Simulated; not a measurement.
# Slab of fluorite In2Pt (110), 3 layers

The slab is cut from the fluorite crystal, which needn't be the stable phase, as relaxed on PAW files (22.64 Å³/atom), with 16 Å of vacuum and a dipole correction:

```xyz
9
Lattice="4.5799 0.0000 0.0000 0.0000 6.4770 0.0000 0.0000 0.0000 20.5799" Properties=species:S:1:pos:R:3 pbc="T T T"
Pt    1.1450    5.6674    8.0000
In    3.4350    4.0481    8.0000
In    3.4350    0.8096    8.0000
Pt    3.4350    2.4289   10.2899
In    1.1450    0.8096   10.2899
In    1.1450    4.0481   10.2899
Pt    1.1450    5.6674   12.5799
In    3.4350    4.0481   12.5799
In    3.4350    0.8096   12.5799
```

Computed with an electronic-structure code; functional PBE, scalar-relativistic. Settings: a Γ-centred 7×5×1 k mesh, Fermi–Dirac smearing of 0.05 eV, no spin polarisation. Methods: LAPW: all electrons, basis error target 1 meV/atom; PAW: frozen-core files, cutoff 420 eV.

The bulk energy comes from a cell in the slab's orientation on a 7×5×7 mesh. The surface energy is (E(slab) − N·E(bulk))/2A at zero smearing, the mean of both faces; thin slabs carry quantum-size effects.

Spin–orbit coupling is left out, which matters for the heavy atoms.

Task: As cut, the LAPW slab lies 3.059 eV above 9 atoms of bulk. What surface energy is that?

Result: Over two faces of 29.66 Å² it is 51.6 meV/Å², and times 16.02 J/m² per eV/Å² that gives γ = 0.826 J/m².

Task: What do relaxation and the other method give, and what work function comes out?

Result: 

| method | γ as cut (J/m²) | γ relaxed (J/m²) | Φ as cut (eV) | Φ relaxed (eV) |
| --- | --- | --- | --- | --- |
| LAPW | 0.826 | 0.794 | 4.39 | 4.32 |
| PAW | 0.826 | 0.794 | 4.39 | 4.32 |

Task: How do the spacings between the planes relax (positions relaxed on PAW files)?

Result: From the bottom face up: d12 +0.9 % of 2.290 Å, d23 +0.9 % of 2.290 Å. The outer plane rumples by 0.203 Å.

Task: What changes if the vacuum is set to 11 Å?

Result: LAPW then gives: no gap, work function 4.32 eV; PAW: no gap, work function 4.32 eV. The program warns that the vacuum is too thin.

Task: A 4f core hole is made on one atom of each kind in every 1×1 cell (PAW hole dataset, neutral cell, valence without spin). What does it cost by layer?

Result: layer 1 71.76 eV, layer 2 72.00 eV. Shifts between layers mean more than the absolute values, and a whole layer of holes screens otherwise than one hole.

Timing: 9 timed runs behind this (inputs of 6 to 9 atoms) needed 4.7 s to 5.9 min of wall time each (median 60 s), on 3 threads of Arm Neoverse V1. Launch command: `dft run input.yaml --threads 3 --pin off --max-ram 8192MiB --backend cpu --events-out ev --progress --plain --runs-dir out`. The hosts were shared with other jobs. The program was a development build.
